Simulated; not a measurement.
A sheet of SnCl$_{2}$ under strain

A free-standing layer, 3 atoms in a cell of 4.034 × 4.034 Å at 120° (1H type), 3.42 Å between its outer nuclei, built from a prototype, its stability not tested in these runs. The program: PBE+D3(BJ), PAW, 420 eV, 6×6×1 mesh. It is strained by x per cent equally along both axes, atoms relaxed; y is the tensile stress along x per length. The small cell can't ripple, as a free sheet would under compression.

```tsv
x (%)	y (N/m)
-4.0	-1.26
-2.0	?
0.0	0.01
2.0	0.62
4.0	1.13
7.0	1.65
```

Task: Fit y = c1 x + c2 x² to the other rows, give the stiffness, and predict the missing row.

Result: Least squares on the rows shown. y = 0.2938 x − 0.007463 x². The stiffness C11 + C12 is 100 c1 = 29 N/m, and the parabola would peak at x = 20 %, far outside the rows, so that is no strength. With a term in x³ added, the coefficient of x becomes 0.3174, 8 % more, which shows how far this figure hangs on the form. At x = -2.0 the fit asked for gives -0.62 N/m. The run gave -0.62 N/m, the same to the digits shown.

In 2 of the 6 runs an atom lies near a switch of its D3 coefficient C6 between reference coordination numbers, so the dispersion energy changes steeply there and can bend the curve.

Wall-clock times with 3 atoms in the input, where recorded: PBE+D3(BJ) cell relaxation, 21 s; PBE+D3(BJ) relaxation (5 runs), 24 to 34 s each. They ran on one thread (processor not recorded). The times give a sense of scale, and aren't a controlled comparison. The program was a development build.
